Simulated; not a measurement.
**GaP: levels along high-symmetry lines**

```
Ga P
1.0
     3.88150    0.00000    0.00000
    -1.94075    3.36148    0.00000
     0.00000    0.00000    6.39552
Ga P
2 2
Direct
  0.33333 0.66667 0.00096
  0.66667 0.33333 0.50096
  0.33333 0.66667 0.37504
  0.66667 0.33333 0.87504
```

Atoms are numbered in the order listed.

The structure comes from a relaxation in the same program, started in the wurtzite type, and has space group P6_3mc. Whether it is a known phase or the ground state wasn't checked.

These are results of DFT, PBE, all-electron LAPW, scalar-relativistic, not measurements.

The runs use a Γ-centred 10×10×6 k mesh, Fermi–Dirac smearing of 0.08 eV, basis error target 1 meV/atom, no spin polarisation.

Points in fractions of the reciprocal vectors of this cell: Γ (0, 0, 0), M (0.5, 0, 0), K (0.333, 0.333, 0), A (0, 0, 0.5), L (0.5, 0, 0.5), H (0.333, 0.333, 0.5). The path joins them by straight lines in the order Γ–M–K–Γ–A–L–H–A–L; legs that retrace an earlier one aren't tabulated. Energies are in eV from the top of the valence band.

(1) Is there a gap, and where are the band edges?

(2) List the levels between -5 and 4 eV at the symmetry points.

Results:

(1) 1.29 eV, direct at Γ.

(2) 
Γ: -1.19 (×2), -0.17, 0.00 (×2), 1.29, 1.60, 3.67 (×2)
M: -4.04, -2.64, -2.35, -1.16, 1.56, 2.79, 3.82
K: -4.50, -2.99 (×2), -2.75, 2.32
A: -3.94 (×2), -0.67 (×4), 2.04 (×2)
L: -2.10 (×2), -2.02 (×2), 1.68 (×2), 3.08 (×2)
H: -3.80 (×2), -1.67 (×2), 2.45 (×2)

Timing: the run behind this (4 atoms in its input) took 1.9 min on one thread (processor not recorded). The program was a development build.
